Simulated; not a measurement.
# SiTe2: a single-point run

Wanted: a converged single-point run for SiTe2, and a check of what comes out. The structure is shown as the input types it. The cell is built on a prototype (3R-MoS2 type) and needn't be the phase found in nature.

Computed with an electronic-structure code (density functional or hybrid calculation with the settings of its input, plane waves (as first typed), unless a step's input says otherwise).

### Step 1. The structure to begin with

It takes space group R3m (No. 160, trigonal). Conventional cell: a = 3.857 Å, b = 3.857 Å, c = 18.124 Å, α = 90.00°, β = 90.00°, γ = 120.00°. Si (site symmetry 3m) has 6 Te at 2.82 to 2.86 Å as nearest neighbours. Around Te (site symmetry 3m) lie 3 Si at 2.86 Å. Te (site symmetry 3m) has 3 Si at 2.82 Å as nearest neighbours.

Structure file:

```cif
data_structure
_symmetry_space_group_name_H-M 'R3m:H'
_symmetry_Int_Tables_number 160
_cell_length_a 3.8573
_cell_length_b 3.8573
_cell_length_c 18.1238
_cell_angle_alpha 90.000
_cell_angle_beta 90.000
_cell_angle_gamma 120.000
_cell_volume 233.53
loop_
_atom_site_label
_atom_site_type_symbol
_atom_site_symmetry_multiplicity
_atom_site_Wyckoff_symbol
_atom_site_fract_x
_atom_site_fract_y
_atom_site_fract_z
_atom_site_occupancy
Si1 Si 3 a 0.00000 0.00000 0.00123 1
Te1 Te 3 a 0.33333 0.66667 0.23583 1
Te2 Te 3 a 0.66667 0.33333 0.09627 1
```

### Step 2. The calculation

input.yaml

```yaml
crystal:
  lattice:
    - [1.9286588737, 1.1135117199, 6.0412807371]
    - [-1.9286588737, 1.1135117199, 6.0412807371]
    - [0.0, -2.2270234399, 6.0412807371]
  atoms:
    - { symbol: Si, position: [-0.0012317406, -0.0012317406, -0.0012317406] }
    - { symbol: Te, position: [0.4308317631, 0.4308317631, 0.4308317631] }
    - { symbol: Te, position: [0.2370666442, 0.2370666442, 0.2370666442] }
kpoints:
  mp_grid: { grid: [6, 6, 6] }
hamiltonian:
  xc: pbesol
scf:
  occupations: { method: fermi_dirac, width: 0.02 }
  n_extra_bands: 4
  convergence: { dr2_threshold: 1.0e-20 }
  max_iter: 81
output:
  forces: true
  stress: true
  eigenvalues: true
```

On the command line:

```
$ dft run input.yaml --threads 4 --pin off --max-ram 3686MiB --backend cpu --events-out ev --progress --plain --runs-dir out
```

**Question.** How will this run end, and is anything wrong with its input?

The program finished normally. Convergence says nothing about whether the input makes sense.

The suspect setting: scf.convergence.dr2_threshold is 1.0e-20. What could go wrong: threshold needlessly tight. Once met, so tight a threshold does no harm; it costs cycles.

Run again and compare: delete scf.convergence.dr2_threshold (the default then holds).

Run times: of two timed runs behind this (inputs of 3 atoms), the shorter took 4 s of wall time and the longer 5.2 s, on 4 threads (processor not recorded). Of these: PBEsol single point, 4 s. The program was a development build.
